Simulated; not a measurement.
## Fe, diamond: geometry optimisation

The calculation used an electronic-structure code, DFT, revPBE, plane waves (420 eV) with PAW, scalar-relativistic. The PAW files were generated under PBE, with cores re-solved for the functional.

k-point mesh 11×11×11, Fermi-Dirac smearing 0.05 eV, starting moments 2.50 ×2 μB. Cell and atoms relax.

Starting structure:

```yaml
crystal:
  lattice:
    - [0.0, 2.514509054, 2.514509054]
    - [2.514509054, 0.0, 2.514509054]
    - [2.514509054, 2.514509054, 0.0]
  atoms:
    - { symbol: Fe, position: [0.125, 0.125, 0.125], spin: 2.5 }
    - { symbol: Fe, position: [0.875, 0.875, 0.875], spin: 2.5 }
hamiltonian:
  xc: revpbe
  pseudopotentials:
    kind: paw
    paw:
      Fe: "pseudopotentials/Fe.paw"
basis:
  ecutwfc: 420
  fft_grid_basis: typed
kpoints:
  mp_grid: { grid: [11, 11, 11], shift: [0, 0, 0] }
magnetization:
  spin_polarized: true
scf:
  occupations: { method: fermi_dirac, width: 0.05 }
relax:
  max_steps: 60
  f_tol: 0.01
  cell: {}
```

Problem. The pressure at the start is -9.4 GPa. By how much does the volume change?

Solution. From 15.90 to 14.73 Å³ per atom, -7.3 %. The final cell has a = 4.903 Å.

Problem. How much energy does the relaxation gain?

Solution. 36.8 meV per atom.

Path of the relaxation (the plane waves are chosen anew near the end, which can shift the energy a little):

```json
{"step": "0", "E − E(final) (meV/atom)": "36.79", "V (Å³/atom)": "15.899", "P (GPa)": "-9.41", "max force (eV/Å)": "0.000"}
{"step": "1", "E − E(final) (meV/atom)": "6.17", "V (Å³/atom)": "15.202", "P (GPa)": "-4.31", "max force (eV/Å)": "0.000"}
{"step": "2", "E − E(final) (meV/atom)": "-0.49", "V (Å³/atom)": "14.661", "P (GPa)": "0.69", "max force (eV/Å)": "0.000"}
{"step": "3", "E − E(final) (meV/atom)": "-0.60", "V (Å³/atom)": "14.733", "P (GPa)": "-0.04", "max force (eV/Å)": "0.000"}
{"step": "4", "E − E(final) (meV/atom)": "0.00", "V (Å³/atom)": "14.733", "P (GPa)": "-0.01", "max force (eV/Å)": "0.000"}
```

Problem. Which magnetic state does it end in?

Solution. non-magnetic.

Cost: the revPBE relaxation behind this (2 atoms in its input) needed 12 s of wall time on 2 threads of AMD EPYC 7R43 (Zen 3). The host was shared, so the time is rough. The program was a development build.
